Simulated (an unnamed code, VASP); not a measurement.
# Co (0001): VASP beside the unnamed code, part 3 of 3

Wanted: the spread between two codes on one cell, functional and k mesh. The cell is taken from a series of runs on this material, whose earlier steps may have relaxed, scaled, displaced or heated it; both programs get it as it stands.

VASP 6.6.1 and the unnamed code.

So far: Starting point; the unnamed code: single point, PBE, pair 1; VASP: single point, PBE, pair 1; Side by side; the unnamed code: single point, PBE, pair 2.

**6. VASP: single point, PBE, pair 2**

Level of this step: PBE, spin-polarised from a ferromagnetic start; plane waves and PAW (Co) (VASP).

The same cell, functional, mesh and smearing now go to VASP, with its own data sets.

The input, INCAR:

```
SYSTEM = Co
PREC = Accurate
ENCUT = 520
EDIFF = 1E-06
NELM = 200
ISMEAR = -1
SIGMA = 0.1
LREAL = .FALSE.
ALGO = Normal
GGA = PE
NBANDS = 92
ISPIN = 2
MAGMOM = 1.82 1.75 1.71 1.71 1.71 1.71 1.71 1.71 1.71 1.71 1.71 1.75 1.82
LASPH = .TRUE.
LMAXMIX = 4
LORBIT = 11
LWAVE = .FALSE.
LCHARG = .FALSE.
ISIF = 2
LDIPOL = .TRUE.
IDIPOL = 3
DIPOL = 0.5 0.5 0.5
LVHAR = .TRUE.
GGA_COMPAT = .FALSE.
NELMDL = -8
KPAR = 4
```

The input, POSCAR:

```
Co
1.0
    2.5100000000      0.0000000000      0.0000000000
    1.2550000000      2.1737237635      0.0000000000
    0.0000000000      0.0000000000     42.4273200000
Co
13
Direct
    0.0000000000      0.0000000000      0.2121274688
    0.6666666667      0.6666666667      0.2601062240
    0.0000000000      0.0000000000      0.3080849792
    0.6666666667      0.6666666667      0.3560637344
    0.0000000000      0.0000000000      0.4040424896
    0.6666666667      0.6666666667      0.4520212448
    0.0000000000      0.0000000000      0.5000000000
    0.6666666667      0.6666666667      0.5479787552
    0.0000000000      0.0000000000      0.5959575104
    0.6666666667      0.6666666667      0.6439362656
    0.0000000000      0.0000000000      0.6919150208
    0.6666666667      0.6666666667      0.7398937760
    0.0000000000      0.0000000000      0.7878725312
```

The input, KPOINTS:

```
Automatic mesh
0
Gamma
19 19 1
0 0 0
```

PAW data sets: Co (PBE family, release 64).

Started as:

```sh
$ mpirun -np 4 vasp_std
```

Numbers of over 12 decimals in the logs are rounded to 6 here.

Log:

```text
[banner, memory and clock lines left out]
running    4 mpi-ranks, on    1 nodes
[...]
LDA part: xc-table for (Slater+PW92), standard interpolation
 POSCAR, INCAR and KPOINTS ok, starting setup
[...]
entering main loop
       N       E                     dE             d eps       ncg     rms          rms(c)
DAV:   1     0.969371567555E+03    0.96937E+03   -0.49683E+04 14784   0.154E+03
DAV:   2     0.234893900428E+00   -0.96914E+03   -0.90133E+03 14720   0.334E+02
DAV:   3    -0.100356345804E+03   -0.10059E+03   -0.83978E+02 15112   0.143E+02
DAV:   4    -0.103896970678E+03   -0.35406E+01   -0.35001E+01 16092   0.307E+01
[...]
DAV:  68    -0.901200987247E+02   -0.28993E-04   -0.13171E-07  9488   0.316E-03    0.216E-03
DAV:  69    -0.901201046694E+02   -0.59446E-05   -0.10763E-07  9620   0.315E-03    0.972E-04
DAV:  70    -0.901201046407E+02    0.28655E-07   -0.59481E-08  9368   0.200E-03
   1 F= -.90120105E+02 E0= -.89901785E+02  d E =-.436638E+00  mag=    21.3986
```

Parts of OUTCAR (step 6):

```text
  Total       -5.8256020     -5.8256020     -5.4193007     -0.0000000      0.0000000      0.0000000
  in kB      -40.3206677    -40.3206677    -37.5085401     -0.0000000      0.0000000      0.0000000
  external PRESSURE =     -39.3832918 kB  Pullay stress =       0.0000000 kB

 POSITION                                       TOTAL-FORCE (eV/Angst)
 -----------------------------------------------------------------------------------
      0.00000      0.00000      9.00000        -0.000000     -0.000000      0.469792
      2.51000      1.44915     11.03561        -0.000000     -0.000000     -0.360123
      0.00000      0.00000     13.07122         0.000000      0.000000      0.101378
      2.51000      1.44915     15.10683        -0.000000      0.000000     -0.038442
      0.00000      0.00000     17.14244         0.000000     -0.000000      0.009570
      2.51000      1.44915     19.17805         0.000000     -0.000000     -0.003189
      0.00000      0.00000     21.21366         0.000000     -0.000000      0.000000
      2.51000      1.44915     23.24927         0.000000     -0.000000      0.003189
      0.00000      0.00000     25.28488        -0.000000     -0.000000     -0.009570
      2.51000      1.44915     27.32049         0.000000      0.000000      0.038442
      0.00000      0.00000     29.35610         0.000000      0.000000     -0.101378
      2.51000      1.44915     31.39171        -0.000000     -0.000000      0.360123
      0.00000      0.00000     33.42732        -0.000000      0.000000     -0.469792
 -----------------------------------------------------------------------------------
    total drift:                               -0.000000     -0.000000      0.000000

  FREE ENERGIE OF THE ION-ELECTRON SYSTEM (eV)
  ---------------------------------------------------
  free  energy   TOTEN  =       -90.1201046407 eV

  energy  without entropy=      -89.6834662750  energy(sigma->0) =      -89.90178546

 magnetization (x)
# of ion       s       p       d       tot
------------------------------------------
    1       -0.010  -0.042   1.812   1.761
    2       -0.015  -0.053   1.752   1.685
    3       -0.014  -0.053   1.711   1.645
    4       -0.014  -0.053   1.717   1.649
    5       -0.014  -0.053   1.715   1.648
    6       -0.014  -0.053   1.715   1.648
    7       -0.014  -0.052   1.715   1.649
    8       -0.014  -0.053   1.715   1.648
    9       -0.014  -0.053   1.715   1.648
   10       -0.014  -0.053   1.717   1.649
   11       -0.014  -0.053   1.711   1.645
   12       -0.015  -0.053   1.752   1.685
   13       -0.010  -0.042   1.812   1.761
--------------------------------------------------
tot         -0.177  -0.665  22.562  21.719

[... 3 further parts left out ...]
[key lines of the parts left out:]
E-fermi :   4.3886
```

**7. Comparison**

What differs besides the data sets and the points named for the pairs above, as far as they apply: the data sets hold 221 valence electrons in the unnamed code (on its default PAW (the set named soft_2) files) and 117 in VASP. Total energies have different zeros and are not compared.

Compared:

| quantity | unnamed code | VASP | difference |
| --- | --- | --- | --- |
| total moment (μB) | 21.52 | 21.40 | +0.12 |
| moment on Co1 (μB) | 1.81 | 1.76 | +0.05 |
| moment on Co13 (μB) | 1.81 | 1.76 | +0.05 |
| moment on Co12 (μB) | 1.75 | 1.69 | +0.06 |
| moment on Co2 (μB) | 1.75 | 1.69 | +0.06 |
| moment on Co4 (μB) | 1.71 | 1.65 | +0.06 |
| moment on Co10 (μB) | 1.71 | 1.65 | +0.06 |
| moment on Co7 (μB) | 1.71 | 1.65 | +0.06 |
| moment on Co6 (μB) | 1.71 | 1.65 | +0.06 |
| work function, lower of the two faces (eV) | 4.98 | 4.95 | +0.03 |
| work function, higher of the two faces (eV) | 4.98 | 4.95 | +0.03 |

Where the cell holds vacuum, a pressure given here is an average over it and none of the material.

**8. Summary of results**

| Item | Value |
| --- | --- |
| difference in work function, higher of the two faces (single point, PBE, pair 1) | 0.026 eV |
| difference in work function, higher of the two faces (single point, PBE, pair 2) | 0.034 eV |

In words: The difference in work function, higher of the two faces is 0.026 eV (single point, PBE, pair 1). The data sets hold unlike numbers of valence electrons (170 in the unnamed code and 90 in VASP and 221 in the unnamed code and 117 in VASP), so part of the differences may come from the potentials. How closely two codes agree says nothing of how well the functional describes the real material.

[Lines on the potential files, build, host, timing and source positions are cut from VASP's logs without a mark.]

[Logs are printed without paths, hosts, clocks, repeated set-up lines and the standing remarks that a program may print on its own settings, such as how far it seeks lower states.]

[Hosts, paths, dates, database ids (printed as entryN), source tags and the programs' standing remarks are cut or masked in the printed files.]

[VASP runs that did not converge can be left out without a line of their own.]
